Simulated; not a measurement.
Level of theory: DFT PBE, scalar-relativistic, plane waves, PAW. Cutoff 420 eV, Γ-centred meshes of about 0.25 Å⁻¹ or finer for metals and 0.3 Å⁻¹ for insulators (2π included), Gaussian smearing. No spin polarisation.

Temperature and zero-point effects are left out.

Two relaxed structures of Y2BN3:

1.

```
CELL_PARAMETERS angstrom
2.85033 1.64564 3.26400
-2.85033 1.64564 3.26400
0.00000 -3.29127 3.26400
ATOMIC_POSITIONS crystal
Y 0.68123 0.68123 0.68123
Y 0.16785 0.16785 0.16785
B 0.41007 0.41007 0.41007
N 0.25126 0.68399 0.25126
N 0.25126 0.25126 0.68399
N 0.68399 0.25126 0.25126
```

2.

```
CELL_PARAMETERS angstrom
1.77791 1.02648 7.85345
-1.77791 1.02648 7.85345
0.00000 -2.05296 7.85345
ATOMIC_POSITIONS crystal
Y 0.72678 0.72678 0.72678
Y 0.27322 0.27322 0.27322
B 0.50000 0.50000 0.50000
N 0.00000 0.00000 0.00000
N 0.44310 0.44310 0.44310
N 0.55690 0.55690 0.55690
```

Question: Which would you expect to be lower, and how large is the difference?

Answer: Cell 2 is lower, by 0.58 eV/atom. Cell 1 has space group R3m (No. 160), 15.3 Å³/atom and no gap on its mesh; cell 2 has space group R-3m (No. 166), 14.3 Å³/atom and a gap of 1.57 eV. The shortest distance is 1.43 Å (B–N) in cell 1 and 1.34 Å (B–N) in cell 2. The denser one is the lower, and pressure would at first widen the difference. In cell 1, Y on its first site is surrounded by 1 B at 2.66 Å, 6 N at 2.90 Å and 3 N at 3.14 Å; B is surrounded by 3 N at 1.43 Å, 1 Y at 2.37 Å and 1 Y at 2.66 Å; around N lie 1 B at 1.43 Å, 1 Y at 2.13 Å, 2 N at 2.47 Å, 1 Y at 2.65 Å and 2 Y at 2.90 Å; 1 more site not described. In cell 2, Y has 6 N at 2.36–2.49 Å; B is surrounded by 2 N at 1.34 Å; N on a site of symmetry -3m has 6 Y at 2.49 Å; 1 more site not described. Both come from trial cells of a structure search.

Kohn–Sham gaps at this level usually fall short of measured ones. Trial moments fell under 0.15 μB along the way in R3m; another start might hold them. With atoms moved at random, cell 2 came back. Cell 1 had no clear such test and can be a saddle point.

Wall times with 6 atoms in the input, where recorded: PBE single point, 48 s; PBE cell relaxation (2 runs), 42 to 88 s each. They ran on one thread of Arm Neoverse N1. Launch command: `dft run input.yaml --threads 1 --pin off --max-ram 2560MiB --backend cpu --events-out ev --progress --plain --runs-dir out`. This isn't a like-for-like benchmark. The hosts were shared, so the times are rough. The program was a development build.
